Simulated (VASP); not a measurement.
Slab: Ni5C2, a slab with vacuum.

```
Ni C
1.0
     2.49200    0.00000    0.00000
    -1.24600    2.15814    0.00000
     0.00000    0.00000   23.25600
Ni C
5 2
Direct
  0.00000 0.00000 0.27950
  0.33333 0.66667 0.36696
  0.66667 0.33333 0.45442
  0.00000 0.00000 0.54188
  0.33333 0.66667 0.62934
  0.33333 0.66667 0.72050
  0.66667 0.33333 0.72050
```

The cell was built by a generator and needn't be a form met in nature.

Base run:

* Program: VASP 6.6.1
* Functional: optB86b-vdW
* Potentials or basis: VASP PAW PBE potentials, release 64 (Ni, C)
* Cutoff: 520 eV
* k mesh: 12 × 12 × 1
* Occupations: fermi-dirac, width 0.05 eV
* Spin: collinear spin, ferromagnetic start
* Starting moments: [1.0, 1.0, 1.0, 1.0, 1.0, 0.0, 0.0] μB

Its results: band gap on the k mesh none (metal or under the smearing width); net moment 3.02 μB per cell; site moments Ni +0.65, +0.67, +0.63, +0.60, +0.51; C -0.02, +0.03 μB; largest force 0.324 eV/Å.

**Question.** The run is repeated on the same cell with these changes: functional from optB86b-vdW to vdW-DF2. What comes out?

**Answer.** Band gap on the k mesh none (metal or under the smearing width); net moment 2.71 μB per cell; site moments Ni +0.59, +0.61, +0.57, +0.52, +0.47; C -0.02, +0.04 μB; largest force 0.456 eV/Å.

Caveats: the PAW data sets were made with another functional, which shifts forces and pressure a little.

Wall-clock times with 7 atoms in the input: vdW-DF2 single point, 14 min; optB86b-vdW single point, 18 min. They ran on one MPI rank of Intel Xeon Platinum 8488C (Sapphire Rapids). Launch command: `mpirun -np 1 vasp_std > vasp.out`. The times give a sense of scale, and aren't a controlled comparison. The hosts were shared with other jobs, which can slow a run.
